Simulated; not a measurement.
This run works on a proposed trial structure, not on a known crystal.

Input and command of a plane-wave DFT calculation:

```yaml
crystal:
  lattice:
    - [-2.941784378, 2.941784378, 5.6787427262]
    - [2.941784378, -2.941784378, 5.6787427262]
    - [2.941784378, 2.941784378, -5.6787427262]
  atoms:
    - { symbol: Cd, position: [0.2155501339, 0.125, 0.5905501339] }
    - { symbol: Cd, position: [0.5344498661, 0.625, 0.4094498661] }
    - { symbol: Cd, position: [0.875, 0.4655501339, 0.0905501339] }
    - { symbol: Cd, position: [0.375, 0.7844498661, 0.9094498661] }
    - { symbol: Te, position: [0.0, 0.0, 0.0] }
    - { symbol: Te, position: [0.75, 0.25, 0.5] }
    - { symbol: O, position: [0.5, 0.5, 0.0] }
    - { symbol: O, position: [0.25, 0.75, 0.5] }
basis:
  ecutwfc: 500
kpoints:
  mp_grid: { grid: [8, 8, 8] }
hamiltonian:
  xc: r2scan
scf:
  occupations: { method: gaussian, width: 0.1 }
output:
  forces: true
  stress: true
  eigenvalues: true
```

```bash
dft run input.yaml --threads 1 --pin off --max-ram 2560MiB --backend cpu --events-out ev --progress --plain --runs-dir out
```

Processor: Intel(R) Xeon(R) Processor @ 2.70GHz, 1 thread, on a host shared with other jobs.

Problem. How long does it run, and how much memory does it take?

Solution. About 120 s, peak memory 1.4 GiB. It solves 75 bands at 59 k points (after reduction by symmetry) with about 4957 plane waves, in 8 SCF iterations.
